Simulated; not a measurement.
## What a change of settings does: YAu

First run: DFT, PBE, all-electron LAPW, scalar-relativistic.

Command: `dft run input.yaml --threads 1 --pin off --max-ram 2048MiB --backend cpu --events-out ev --progress --plain --runs-dir out` It took 48 s on 1 thread of Arm Neoverse V1, on a shared host, peak memory 0.48 GiB.

```yaml
crystal:
  lattice:
    - [3.6045737206, 0.0, 0.0]
    - [0.0, 3.6045737206, 0.0]
    - [0.0, 0.0, 3.6045737206]
  atoms:
    - { symbol: "Y", position: [0.5, 0.5, 0.5] }
    - { symbol: Au, position: [0.0, 0.0, 0.0] }
kpoints:
  mp_grid: { grid: [12, 12, 12] }
scf:
  occupations: { method: fermi_dirac, width: 0.05 }
hamiltonian:
  xc: pbe
  pseudopotentials: { kind: all_electron, lapw: { basis_error: 0.0005 } }
output:
  forces: true
  stress: true
  eigenvalues: true
relax:
  f_tol: 0.005
  max_steps: 12
  cell: {}
```

The cell comes from a relaxation on PAW files under the same functional, begun from a database entry that needn't be the ground state.

This run: cell and atoms relaxed.

It converges in 13 SCF iterations over all geometries at a pressure of -0.01 GPa, ending at 23.42 Å³/atom.

The input is then changed:

```diff
 kpoints:
-  mp_grid: { grid: [12, 12, 12] }
+  mp_grid: { grid: [8, 8, 8] }
 scf:
-  occupations: { method: fermi_dirac, width: 0.05 }
+  occupations: { method: cold, width: 0.025 }
 hamiltonian:
```

Question: What does the second run give?

Answer: It converges in 25 SCF iterations over all geometries at a pressure of 0.00 GPa, ending at 23.37 Å³/atom, free energy +5.4 meV/atom against the first run's. More than one line changes, and not each need have an effect. Some of the changed settings are coarser than converged work would use.
